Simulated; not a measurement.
**Calculated with an electronic-structure code: SrCuSb, settings compared**

Input:

```yaml
crystal:
  lattice:
    - [2.279767, 3.948669, 0.0]
    - [-2.279767, 3.948669, 0.0]
    - [0.0, 0.0, 8.169244]
  atoms:
    - { symbol: Cu, position: [0.0, 0.0, 0.0] }
    - { symbol: Cu, position: [0.0, 0.0, 0.5] }
    - { symbol: Sb, position: [0.3333, 0.3334, 0.75] }
    - { symbol: Sb, position: [0.6666, 0.6667, 0.25] }
    - { symbol: Sr, position: [0.3333, 0.3334, 0.25] }
    - { symbol: Sr, position: [0.6666, 0.6667, 0.75] }
  symmetry: { tolerance: 0.0003 }
kpoints:
  mp_grid: { grid: [5, 5, 3], shift: [0, 0, 0] }
magnetization:
  spin_polarized: false
scf:
  occupations: { method: fermi_dirac }
hamiltonian:
  pseudopotentials: { kind: paw }
  xc: r2scan
  hubbard:
    projectors: all-electron-ortho-atomic
    sites: [{ species: Cu, l: d, u_eff: 1.5 }]
basis:
  ecutwfc: 500
output:
  forces: true
  stress: true
  eigenvalues: true
```

Launch command:

```bash
dft run input.yaml --threads 1 --pin off --max-ram 2560MiB --backend cpu --events-out ev --progress --plain --runs-dir out
```

Origin of the cell: a known structure type with other elements, at an estimated volume, so it need not be a known compound.

The smearing width isn't typed, so it takes its default of 0.1 eV.

Output of this run (shortened):

```
SCF iter   1: F=—  HF=-33370.651726 eV  Δρ=1.75e-1  dr2=4.51e1  dr2_τ=4.64e-1
SCF iter   2: F=—  HF=-33372.549129 eV  Δρ=1.50e-1  dr2=1.62e1  dr2_τ=1.72e-1  defer=2
SCF iter   3: F=—  HF=-33366.277774 eV  Δρ=3.52e-2  dr2=1.58e0  dr2_τ=2.46e-2  defer=17
SCF iter   4: F=—  HF=-33366.220720 eV  Δρ=1.26e-2  dr2=6.14e-1  dr2_τ=2.18e-3  defer=14
SCF iter   5: F=—  HF=-33366.134011 eV  Δρ=7.01e-3  dr2=6.22e-2  dr2_τ=1.46e-3  defer=13
[… 2 lines left out …]
SCF iter   8: F=—  HF=-33366.137591 eV  Δρ=7.02e-4  dr2=6.25e-4  dr2_τ=7.80e-6  defer=13
SCF iter   9: F=—  HF=-33366.137521 eV  Δρ=7.69e-5  dr2=1.30e-5  dr2_τ=2.49e-7  defer=13
SCF iter  10: F=—  HF=-33366.137461 eV  Δρ=5.75e-5  dr2=5.71e-6  dr2_τ=3.25e-8  defer=13
SCF iter  11: F=—  HF=-33366.137461 eV  Δρ=2.33e-5  dr2=6.75e-7  dr2_τ=4.50e-9  defer=13
SCF iter  12: F=-33366.137460 eV  HF=-33366.137461 eV  Δρ=7.64e-6  dr2=5.28e-8  dr2_τ=5.17e-10
SCF 1 converged in 12 iterations: F = -33366.137460 eV  dr2 = 5.28e-8
SCF converged after 12 iterations
Free energy (F): -33366.137460 eV
Harris-Foulkes:  -33366.137461 eV  (|F-HF|=5.63e-8)
Internal energy: -33366.092450 eV  (E = F + TS)
E sigma→0 (E₀):  -33366.114955 eV
Entropy (-TS):   -0.045010 eV (-7.502 meV/atom)
Fermi energy:    10.166921 eV
--- Per-component energies (eV) ---
  E_band       = -1470.468716
  E_kinetic    = 1529.994666
  E_local      = -15203.830176  (includes V_loc(G=0)·N_el)
  E_nonlocal   = 1950.469979
  E_hartree    = 6579.839258
  E_xc         = -751.436213
  E_vxc        = -812.337809  (∫ρ·V_xc dr)
  E_hubbard    = 0.116197  (on-site DFT+U / exact-exchange correction)
  E_vhub       = -14.650350  (the Hubbard potential's part of the band-sum identity)
  E_paw        = -18018.979697  (= ΣΔE_a)
  E_vpaw       = -2130.006896  (= ΣTr[D̂ρ^β])
  E_aug_tail   = 0.000292  (compensation charges beyond the density's cutoff)
  E_vtau       = 50.187150  (kinetic-family band-sum trace: ∫τ·v_τ [+ j·A + Jᵃ·Aᵃ] dr)
  E_ewald      = -9452.384541
  E_core_change = 0.117785  (= ΣΔE_core)
  E_smearing   = -0.045010  (= −TS)
  Σ components = -33366.137460   (vs F -33366.137460, Δ=0.00e0)
[… 3 lines left out …]
  atom   3  Sb     0.000000    -0.000000    -0.000000
  atom   4  Sb    -0.000000     0.000000     0.000000
  atom   5  Sr     0.000000     0.000000     0.000000
  atom   6  Sr    -0.000000    -0.000000    -0.000000
  max |Σ_I F_I| component: 1.76e-16 eV/Å
--- Stress (GPa, compression-positive) ---
       32.263035       0.000000      -0.000000
        0.000000      32.263035      -0.000000
       -0.000000      -0.000000     -10.582711
  P = ⅓ Tr σ = 17.9811 GPa (179.811 kbar)
Occupation matrices written to <dir>
```

The same input was run again with these changes:

1. `hamiltonian.xc` r2scan → pbe
2. `hamiltonian.hubbard` { projectors: all-electron-ortho-atomic, sites: [{ species: Cu, l: d, u_eff: 1.5 }] } → { sites: [{ species: Cu, l: d, u_eff: 2.0 }], double_counting: amf }; `scf.convergence.dr2_threshold` default → 1.0e-05; `scf.occupations.width` default → 0.3
3. `kpoints.mp_grid.shift` [0, 0, 0] → [0.5, 0.5, 0.5]; `accuracy` default → high
4. `basis.ecutrho_ratio` default → 6; `hamiltonian.xc` r2scan → pbe

| run | end | SCF iterations | P (GPa) | max force component (eV/Å) | moment (μB) | ΔE(σ→0) (meV/atom) |
| --- | --- | --- | --- | --- | --- | --- |
| base | converged | 12 | 17.98 | 0.000 | – | 0 |
| 1 | converged | 12 | 17.90 | 0.000 | – | – |
| 2 | converged | 10 | 17.93 | 0.000 | – | – |
| 3 | converged | 15 | 17.98 | 0.026 | – | -3.42 |
| 4 | converged | 12 | 17.90 | 0.000 | – | – |

Energies are compared only where functional, datasets, charge and starting cell are the same.

Not properties of the system: run 2 (too coarse or loose: `scf.convergence.dr2_threshold` = 1.0e-05, `scf.occupations.width` = 0.3).

Caveats of the base run: no moments, though an odd count or open d shells may carry them; no spin-orbit coupling, though heavy elements are present; the k mesh is coarse if the cell is a metal.

Run 2: the SCF threshold is loose for forces; wide smearing.
Run 3: the k mesh keeps only part of the crystal's symmetry.

The base run ran for 9.8 s on 1 thread of Intel(R) Xeon(R) 6975P-C (Granite Rapids), with other jobs on the host, peak memory 0.94 GiB, from the program's own first density.
